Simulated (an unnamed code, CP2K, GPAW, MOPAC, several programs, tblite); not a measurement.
KYSe2 (ordering on rocksalt) from semi-empirical methods to plane-wave DFT

KYSe2 as one 4-atom ordering (R-3m) on the rocksalt lattice, relaxed with r2SCAN in the unnamed code, was computed with several methods. It is trigonal, R-3m (No. 166); a = 4.200 Å, c = 22.831 Å in the conventional setting, 29.07 Å³ an atom. Around K lie 6 Se at 3.30 Å; around Y lie 6 Se at 2.89 Å; around Se lie 3 Y at 2.89 Å and 3 K at 3.30 Å. The calculation is spin-unpolarised, and the structure need not be a phase that has been made.

```cif
data_structure
_symmetry_space_group_name_H-M 'P 1'
_symmetry_Int_Tables_number 1
_cell_length_a 7.9874
_cell_length_b 7.9874
_cell_length_c 7.9874
_cell_angle_alpha 30.488
_cell_angle_beta 30.488
_cell_angle_gamma 30.488
_cell_volume 116.28
loop_
_atom_site_label
_atom_site_type_symbol
_atom_site_fract_x
_atom_site_fract_y
_atom_site_fract_z
_atom_site_occupancy
K1 K 0.00000 0.00000 0.00000 1
Y1 Y 0.50000 0.50000 0.50000 1
Se1 Se 0.23543 0.23543 0.23543 1
Se2 Se 0.76457 0.76457 0.76457 1
```

Gaps and times are for a single point on this cell; volume and bulk modulus come from each method's own relaxation or energy curve at fixed shape, which is too stiff where a cell has free coordinates or axes. Times are rough, from shared hosts (Arm Neoverse V1), and each method has its own mesh and cell size. A double dagger marks a value from a curve with shape and coordinates held. GFN1-xTB (tblite) and PM7 (MOPAC): levels, charges or heat of formation failed a check of plausibility, so no values are given. PM6 (MOPAC), PM7 (MOPAC), GFN1-xTB (tblite), GFN2-xTB (tblite) treat a cluster of cells at its zone centre, which samples few k points: where these miss a band edge, the gap comes out too large for that reason alone. Gaps from k meshes are read at a limited set of points (mesh, symmetry points, PBE's band edges), so each method's own least gap may be somewhat smaller. xTB and the PM methods were fitted mostly to molecules, and can miss a solid's gap by electronvolts. Minimal bases can be far off for gaps. d marks a direct gap, i an indirect one (no mark: not told apart), a dash a value that wasn't computed or didn't pass its checks.

| method | kind | gap (eV) | own volume (Å³/atom) | bulk modulus (GPa) | atoms computed | processor time |
| --- | --- | --- | --- | --- | --- | --- |
| light PBE (260 eV and a coarse mesh) | light plane-wave | 1.94 i | – | – | 4 | 2.4 s |
| GFN1-xTB (tblite) | tight binding | – | – | – | 108 | – |
| GFN2-xTB (tblite) | tight binding | 1.69 | – | – | 108 | – |
| PBE | semilocal | 1.94 i | 29.47 | 45‡ | 4 | 17 s |
| PM7 (MOPAC) | semi-empirical | – | – | – | 108 | – |
| r2SCAN | semilocal | 2.36 i | 29.07 | 50‡ | 4 | 43 s |
| PM6 (MOPAC) | semi-empirical | 3.96 | – | – | 108 | – |
| PBE/single zeta (GPAW) | small basis | 2.23 i | – | – | 4 | – |
| PBE/SZV (CP2K) | small basis | 1.84 i | 29.15‡ | 53‡ | 4 | – |
| PBE/DZVP (CP2K) | small basis | 1.93 i | 29.45‡ | 46‡ | 4 | – |

Against r2SCAN (2.36 eV) and with closed or daggered gaps left aside, the nearest gap at the points sampled is that of PBE/single zeta (GPAW) (-0.13 eV) and the farthest that of PM6 (MOPAC) (+1.60 eV). r2SCAN is only a yardstick of convenience: semilocal gaps usually lie below measured ones, which GLLB-SC and hybrids aim to mend.

Volumes against r2SCAN's: PBE +1.4 %.

Runs without a result: GLLB-SC (GPAW) (single point, out of time).

Spin-orbit coupling is left out.
